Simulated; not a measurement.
# La2S3: start and end of a relaxation

A trial structure of La2S3 was built thus: random cell by space group and Wyckoff sites (P6mm, No. 183). Lengths were set from tabulated atomic sizes, so they are only a guess.

start.cif

```cif
data_structure
_symmetry_space_group_name_H-M 'P6mm'
_symmetry_Int_Tables_number 183
_cell_length_a 6.2458
_cell_length_b 6.2458
_cell_length_c 4.3992
_cell_angle_alpha 90.000
_cell_angle_beta 90.000
_cell_angle_gamma 120.000
_cell_volume 148.62
loop_
_atom_site_label
_atom_site_type_symbol
_atom_site_symmetry_multiplicity
_atom_site_Wyckoff_symbol
_atom_site_fract_x
_atom_site_fract_y
_atom_site_fract_z
_atom_site_occupancy
La1 La 2 b 0.33333 0.66667 0.77989 1
S1 S 3 c 0.50000 0.00000 0.06483 1
```

Level of theory: DFT PBE, scalar-relativistic, plane waves, PAW. Cutoff 420 eV, Gaussian smearing, Γ-centred meshes. Cell and atoms relax first on a coarse mesh and then on a converged one. In between, the cell is made exact in the group found at 0.06 Å. The steps can't lower the symmetry of their start. No spin polarisation.

end.cif

```cif
data_structure
_symmetry_space_group_name_H-M 'P6/mmm'
_symmetry_Int_Tables_number 191
_cell_length_a 7.4985
_cell_length_b 7.4985
_cell_length_c 3.8358
_cell_angle_alpha 90.000
_cell_angle_beta 90.000
_cell_angle_gamma 120.000
_cell_volume 186.78
loop_
_atom_site_label
_atom_site_type_symbol
_atom_site_symmetry_multiplicity
_atom_site_Wyckoff_symbol
_atom_site_fract_x
_atom_site_fract_y
_atom_site_fract_z
_atom_site_occupancy
La1 La 2 d 0.33333 0.66667 0.50000 1
S1 S 3 f 0.50000 0.00000 0.00000 1
```

The symmetry goes from P6mm (No. 183) to P6/mmm (No. 191). The volume per atom grows by 25.7 %, from 29.7 to 37.4 Å³. The shortest distance goes from 2.20 Å (La–S) to 2.89 Å (La–S). The energy falls by about 2.6 eV/atom (the start's value is from the coarse mesh). The end is written in a standard setting, so origin, axes and order of atoms can differ from the start's.

For La2S3, the volume per atom is 37.36 Å³ and the density is 3.32 g/cm³. The formation energy is −2.083 eV/atom and the gap on the 6×6×10 mesh of the 5-atom cell is 0.54 eV.

Energies over the elements count from the elements' standard structures at the same level, with no fitted energy shifts.

The last run used Gaussian smearing of 0.02 eV. Kohn–Sham gaps at this level usually fall short of measured ones. The reference form of S is held partly by dispersion forces, which this level lacks. A structure relaxed within its symmetry needn't be a true minimum. In all, the 3 runs took 93 s on 1 thread of Arm Neoverse V2, with other jobs on the host. Another cell of La2S3 relaxed alike, in P-3m1, lies 77 meV/atom lower, so this cell isn't the stable form at this level.
